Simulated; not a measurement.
# Is this FeSb result the lowest state?

FeSb is taken as an unrelaxed test cell, picked because its SCF is hard, 8 atoms in the cell.

Level of theory: DFT, PBE, PAW (an earlier, harder data set), plane waves, scalar-relativistic.

```yaml
crystal:
  lattice:
    - [5.424726804, 0.0, 0.0]
    - [0.0, 5.395172032, 0.0]
    - [0.0, 0.0, 5.4040702]
  atoms:
    - { symbol: Fe, position: [0.00106657, 0.00513624, -0.00075228], spin: 4 }
    - { symbol: Fe, position: [0.00075465, 0.50529046, 0.49855178], spin: -4 }
    - { symbol: Fe, position: [0.4991914, 0.00470792, 0.50107539], spin: 4 }
    - { symbol: Fe, position: [0.50674112, 0.50279106, 0.00419955], spin: -4 }
    - { symbol: Sb, position: [0.5000497, 0.49864956, 0.49895787] }
    - { symbol: Sb, position: [0.50495792, 0.00027932, 0.00280282] }
    - { symbol: Sb, position: [-0.00071631, 0.50010586, 0.00396438] }
    - { symbol: Sb, position: [0.00477199, 1.605e-05, 0.50626179] }
hamiltonian:
  xc: pbe
  pseudopotentials: { kind: paw }
kpoints:
  mp_grid: { grid: [1, 1, 1], shift: [0, 0, 0] }
magnetization:
  spin_polarized: true
scf:
  occupations: { method: fermi_dirac }
```

Settings in force: cutoff 844 eV, smearing width 0.1 eV; default search for lower states.

The run converged after 49 iterations in all: antiferromagnetic, site moments Fe1 3.21, Fe2 -3.22, Fe3 3.21, Fe4 -3.22 μB, total -0.01 μB per cell.

One k-point is far from converged for this cell: the case tests the SCF and predicts nothing for the material.

Site moments are taken inside atomic spheres and don't add up to the total.

Q: Would you trust this as the ground state? If a lower solution is known, describe it.

A: No. A state 91.9 meV/atom (0.735 eV per cell) lower exists in this cell: ferromagnetic, site moments Fe1 -3.35, Fe2 -3.36, Fe3 -3.36, Fe4 -3.36 μB, total -13.93 μB per cell. It was reached from: standard search for lower states [Fe1 4.00, Fe2 -4.00, Fe3 4.00, Fe4 -4.00 μB]. Only collinear orders within this cell were tried; the true ground state may need a larger cell. Sign patterns typed on Fe1 Fe2 Fe3 Fe4: +-+-; other orders that fit weren't typed. No run without spin polarisation was made.

Timing: of two timed runs behind this (PBE single point; inputs of 8 atoms), the shorter needed 25 s of wall time and the longer 81 s, on 4 threads (processor not recorded). The program was a development build.
